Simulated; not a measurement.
A plane-wave DFT run (scalar-relativistic PAW potentials unless the input names others): input and command.

```yaml
crystal:
  lattice:
    - [1.7748875, 0.0, 0.0]
    - [-0.88744375, 1.53709767, 0.0]
    - [0.0, 0.0, 2.31814907]
  atoms:
    - { symbol: Zr, position: [0.0, 0.0, 0.0] }
    - { symbol: Br, position: [0.6666666667, 0.3333333333, 0.5] }
basis:
  ecutwfc: 420
kpoints:
  mp_grid: { grid: [18, 18, 12] }
hamiltonian:
  xc: pbe
scf:
  occupations: { method: gaussian, width: 0.1 }
  max_iter: 100
output:
  forces: true
  eigenvalues: true
  stress: true
```

```bash
dft run input.yaml --threads 1 --pin off --max-ram 2560MiB --backend cpu --events-out ev --progress --plain --runs-dir out
```

Abridged log:
```
Pseudopotentials: kind: paw
Pseudopotential: Zr, paw, valence charge 12, recommended cutoff 420 eV (normal)
Pseudopotential: Br, paw, valence charge 7, recommended cutoff 420 eV (normal)
Functional definition: PBE
Crystal: 2 atoms, lattice volume = 6.324 Å³
Basis set: ecut = 420 eV, 109 PW (Γ), exchange–correlation on 24×24×32 points (8 copies of the dense FFT grid, shifted against one another)
Bands: 14, of which v1, the nominal top of the filled ones, is band 10 counted from 1 (9 counted from 0)
Symmetry: 12 space group operations
Space group: P-6m2 (ITA 187), of the structure as read, at distance tolerance 1.8e-5 Å
k-points: 259 of 3888 (time reversal used)
Initial density: superposition of atomic densities (neutral atoms: chi_scale 0, normalization atom), corrected by the library's trained network
Initial wavefunctions: pseudopotential atomic-orbital guess
Functional: x = pbe(κ = 0.804, μ = 0.21951497), c = pbe(β = 0.06672455)
SCF iter   1: F=—  HF=-6892.173374 eV  |F-HF|=—  |Δ(HF+E_count)|=         —  Δρ=2.95e0  dr2=2.64e2  ethr=1.77e-3  ⟨swp⟩=8.4  Hψ=71497  notcnv=0  defer=359
automatic band count: the SCF goes on with 18 bands, as 14 were too few: the levels above may hold too much charge
SCF iter   2: F=—  HF=-6783.204033 eV  |F-HF|=—  |Δ(HF+E_count)|=    1.09e2  Δρ=6.09e-1  dr2=1.69e1  ethr=1.77e-3  ⟨swp⟩=8.9  Hψ=26340  notcnv=0  defer=715
SCF iter   3: F=—  HF=-6779.836895 eV  |F-HF|=—  |Δ(HF+E_count)|=    3.37e0  Δρ=3.38e-1  dr2=7.98e0  ethr=1.77e-3  ⟨swp⟩=7.7  Hψ=19475  notcnv=0  defer=746
SCF iter   4: F=—  HF=-6776.726524 eV  |F-HF|=—  |Δ(HF+E_count)|=    3.11e0  Δρ=7.37e-2  dr2=5.31e-2  ethr=1.77e-3  ⟨swp⟩=6.5  Hψ=16061  notcnv=0  defer=710
SCF iter   5: F=—  HF=-6776.718469 eV  |F-HF|=—  |Δ(HF+E_count)|=   8.06e-3  Δρ=8.63e-3  dr2=4.75e-3  ethr=2.80e-4  ⟨swp⟩=2.7  Hψ=8669  notcnv=0  defer=702
SCF iter   6: F=—  HF=-6776.717105 eV  |F-HF|=—  |Δ(HF+E_count)|=   1.36e-3  Δρ=1.29e-3  dr2=4.92e-5  ethr=2.50e-5  ⟨swp⟩=2.9  Hψ=6383  notcnv=0  defer=702
SCF iter   7: F=—  HF=-6776.717221 eV  |F-HF|=—  |Δ(HF+E_count)|=   1.16e-4  Δρ=5.11e-4  dr2=1.49e-5  ethr=2.59e-7  ⟨swp⟩=5.1  Hψ=10737  notcnv=0  defer=702
SCF iter   8: F=—  HF=-6776.717216 eV  |F-HF|=—  |Δ(HF+E_count)|=   4.58e-6  Δρ=6.06e-5  dr2=1.77e-7  ethr=7.86e-8  ⟨swp⟩=2.5  Hψ=6201  notcnv=0  defer=702
SCF iter   9: F=-6776.717217 eV  HF=-6776.717217 eV  |F-HF|=7.47e-9  |Δ(HF+E_count)|=   1.10e-6  Δρ=1.74e-5  dr2=8.21e-9  ethr=5.26e-10  ⟨swp⟩=19.5  Hψ=52539  notcnv=0
SCF 1 converged in 9 iterations: F = -6776.717217 eV  dr2 = 8.21e-9
  Residual-converged pass: ⟨swp⟩=1.1  Hψ=5716  notcnv=0  max |occ|·‖R‖ = 4.7e-6 eV (tolerance 6.7e-6 eV) dr2=8.21e-9  dr2_onsite=2.10e-9  max |Δocc| = 2.3e-8
SCF converged after 9 iterations
Free energy (F): -6776.717217 eV
Harris-Foulkes:  -6776.717217 eV  (|F-HF|=7.47e-9)
Internal energy: -6776.715332 eV  (E = F + TS)
E sigma→0 (E₀):  -6776.716274 eV
Entropy (-TS):   -0.001885 eV (-0.943 meV/atom)
Fermi energy:    90.288277 eV
--- Forces (eV/Å), atoms counted from 1 ---
  atom   1  Zr     0.00000000     0.00000000     0.00000000
  atom   2  Br     0.00000000     0.00000000     0.00000000
--- Stress (GPa, compression-positive) ---
     8229.541052       0.000000       0.000000
        0.000000    8229.541052       0.000000
        0.000000       0.000000   10167.632512
  P = ⅓ Tr σ = 8875.5715 GPa (88755.715 kbar)
```

The run was meant for a cell not far from equilibrium. What should be changed?

The fault is a lattice far too small (lattice vectors times 0.529). Setting it back cures it. The run converged all the same, with an energy at zero smearing 95.5 eV/atom above the reference's, pressure 8875.57 GPa, largest force 0.000 eV/Å, no gap on the mesh, so convergence alone doesn't show that an input is right. A reference run of the cell with lattice vectors 3.3541 0.0000 0.0000; -1.6770 2.9047 0.0000; 0.0000 0.0000 4.3807 Å and the atoms in their places converged, and the end of its own relaxation has pressure 0.00 GPa, largest force 0.000 eV/Å, no gap on the mesh.

The run took 8.6 s on 1 thread of Arm Neoverse V2, on a shared host, peak memory 0.32 GiB.